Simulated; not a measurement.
The elements of this relaxed trial crystal are hidden behind letters.

```
lattice vectors (Å)
   5.3101    0.0000    0.0000
  -2.6550    4.5986    0.0000
   0.0000    0.0000    4.4880
fractional positions
X 0.3333 0.6667 0.0309
X 0.6667 0.3333 0.0309
Z 0.0000 0.0000 0.5609
Q 0.3333 0.6667 0.5309
Q 0.6667 0.3333 0.5309
Q 0.0000 0.0000 0.9631
```

These are results of DFT PBE, scalar-relativistic, plane waves, PAW, not measurements. The final run on the 6-atom cell used 420 eV, a Γ-centred 12×12×8 mesh, 0.10 eV smearing and no spin polarisation.

| Property | Result |
| --- | --- |
| Space group | P6mm (No. 183) |
| Conventional cell | a = 5.310 Å, c = 4.488 Å |
| Volume per atom | 18.27 Å³ |
| Density | 3.79 g/cm³ |
| Formation energy | −1.22 eV/atom |
| Gap on the 12×12×8 mesh of the 6-atom cell | 0 eV (a metal) |

Energies are uncorrected and count from the elements' standard states at the same level.

Question: X is an s-block element of period 5, Z is a p-block element of period 3 and Q is a p-block element of period 2. Which elements are they?

Answer: X = Sr, Z = Al, Q = O, so the formula is Sr2AlO3. Density times volume gives a mean mass of 3.79 × 18.27/1.6605 = 41.7 u per atom, and this set has 41.7 u. Sr has 2 O at 2.24 Å, 3 Sr at 3.07 Å and 3 O at 3.08 Å; Al is surrounded by 1 O at 1.81 Å; O on a site of symmetry 3m has 2 Sr at 2.24 Å; 1 more site not described. Other sets within the hints have nearly the same mass, so mass alone doesn't settle it; this one was computed.

An odd number of electrons in the primitive cell allows no gap without spin; a larger cell or a magnetic state could open one. The cell is a metal run without spin; a magnetic state may lie lower. A structure relaxed within its symmetry needn't be a true minimum. Another cell of Sr2AlO3 relaxed alike, in P-3m1, lies 0.95 eV/atom lower, so this cell isn't the stable form at this level.

Wall-clock times with 6 atoms in the input, where recorded: PBE single point, 23 s; PBE cell relaxation (3 runs), 70 s to 3.6 min each. They ran on one thread of Intel Xeon at 2.7 GHz. Launch command: `dft run input.yaml --threads 1 --pin off --max-ram 2560MiB --backend cpu --events-out ev --progress --plain --runs-dir out`. Each time covers all that its run computed. The hosts were shared with other jobs. The program was a development build.
